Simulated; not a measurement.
All numbers below come from DFT PBE, scalar-relativistic, plane waves, PAW. Settings: cutoff 420 eV, Γ-centred meshes spaced at most about 0.3 Å⁻¹, and about 0.25 Å⁻¹ or finer for metals (2π included), Gaussian smearing. No spin polarisation.

Each guess is relaxed in cell and atoms at zero pressure, on a coarse mesh first where it starts far from rest and then on a converged one. The steps can't lower the symmetry of the start, but it can rise. Energies are static (0 K, no zero-point motion).

Two unrelaxed guesses for La2Zr3O:

A.

Space group P6mm (No. 183). a = 5.781 Å, b = 5.781 Å, c = 4.270 Å, α = 90.00°, β = 90.00°, γ = 120.00°
```json
{"atom": "La", "site": "2b", "symmetry": "3m.", "x": "0.6667", "y": "0.3333", "z": "0.4961"}
{"atom": "Zr", "site": "3c", "symmetry": "2mm", "x": "0.0000", "y": "0.5000", "z": "0.9950"}
{"atom": "O", "site": "1a", "symmetry": "6mm", "x": "0.0000", "y": "0.0000", "z": "0.1926"}
```

B.

Space group R-3m:H (No. 166). a = 5.561 Å, b = 5.561 Å, c = 13.444 Å, α = 90.00°, β = 90.00°, γ = 120.00°
| atom | site | symmetry | x | y | z |
| --- | --- | --- | --- | --- | --- |
| La | 6c | 3m | 0.3333 | 0.6667 | 0.2924 |
| Zr | 9d | .2/m | 0.8333 | 0.1667 | 0.1667 |
| O | 3a | -3m | 0.0000 | 0.0000 | 0.0000 |

Question: Do they relax into the same structure? If not, which is lower?

Answer: No. B ends lower, by 0.50 eV/atom. A: P6mm at 20.6 Å³/atom → P6/mmm at 26.7 Å³/atom; B: R-3m at 20.0 Å³/atom → R-3m at 22.5 Å³/atom. Counting La or Zr atoms around O (for each partner element, those within 1.25 times its shortest distance or 1.15 times the sum of covalent radii, where it is the nearest in units of that sum or under 1.3), the end of A and the end of B both have O 6. End of A. Conventional cell: a = 5.441 Å, c = 6.257 Å. La is surrounded by 3 La at 3.14 Å and 6 Zr at 3.50 Å; Zr is surrounded by 4 Zr at 2.72 Å, 2 O at 2.72 Å and 4 La at 3.50 Å; O has 6 Zr at 2.72 Å. End of B. Conventional cell: a = 6.472 Å, c = 11.146 Å. La is surrounded by 1 La at 2.82 Å, 3 Zr at 2.97 Å, 6 Zr at 3.53 Å, 3 O at 3.76 Å and 3 La at 3.84 Å; around Zr lie 2 O at 2.63 Å, 2 La at 2.97 Å, 4 Zr at 3.24 Å and 4 La at 3.53 Å; O is surrounded by 6 Zr at 2.63 Å.

Ends held by symmetry can be saddle points.
